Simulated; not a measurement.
# Core-level photoemission in Na2AlZnF7

Cell: a COD entry, its atoms then relaxed with PBE in this cell; a hole's nearest image is 7.1 Å away.

Space group Imma (No. 74); a = 7.0920, b = 10.0920, c = 7.3370 Å.

| site | Wyckoff | site symmetry | x | y | z |
| --- | --- | --- | --- | --- | --- |
| Na1 | 4d | .2/m. | 0.2500 | 0.2500 | 0.7500 |
| Na3 | 4a | 2/m.. | 0.0000 | 0.0000 | 0.0000 |
| Al5 | 4b | 2/m.. | 0.0000 | 0.0000 | 0.5000 |
| Zn7 | 4c | .2/m. | 0.2500 | 0.2500 | 0.2500 |
| F9 | 16j | 1 | 0.1873 | 0.3877 | 0.4383 |
| F17 | 4e | mm2 | 0.0000 | 0.2500 | 0.1207 |
| F19 | 8h | m.. | 0.5000 | 0.9165 | 0.2239 |

One atom of each set is listed; the run and its k-mesh use a cell of 22 atoms with edges of 7.18, 7.18, 7.18 Å.

The numbers come from a DFT calculation (PBE, plane waves and PAW, scalar-relativistic, 420 eV cutoff, Γ-centred 4×4×4 k-points, fixed occupations).

Each value is a total-energy difference between the cell with one core hole and the ground state (ΔSCF), the electron removed. The valence electrons get no spin in the cell with the hole, so they can't polarise against the unpaired core electron; that puts absolute values high, by some tenths of an eV and in some cases by about 1 eV. These are bare differences without image correction or alignment, so only shifts between sites of one element carry meaning.

Ground-state potentials at the F nuclei, against atom 17:

```tsv
atom	first shell	ΔV (V)
17	2 Zn at 2.01 Å, angle 124°; also 4 Na at 2.67–3.25 Å	0.00
9	1 Al at 1.80 Å, 1 Zn at 2.01 Å, angle 140°; also 2 Na at 2.53–2.71 Å	0.53
19	1 Al at 1.85 Å, 1 Na at 2.19 Å; also 2 Na at 2.45 Å	0.02
```

Question: The potential gives the initial-state shift. What are the full F 1s shifts against atom 17, with the screening of the hole?

Answer: atom 19: 0.58 eV (final-state part 0.56 eV); atom 9: 0.95 eV (final-state part 0.42 eV).

Shifts between sites are good to a few tenths of an eV; absolute PBE values can be off by an eV or more. Multiplets, satellites and widths aren't calculated.

Hardware: 1 thread of Arm Neoverse V2 (aarch64; 8 cores open to the job, memory cap 3.0 GiB, no GPU), a shared host with a load of 0.6 a core. Wall time 8.6 min, CPU time 8.6 min, peak memory 0.94 GiB.
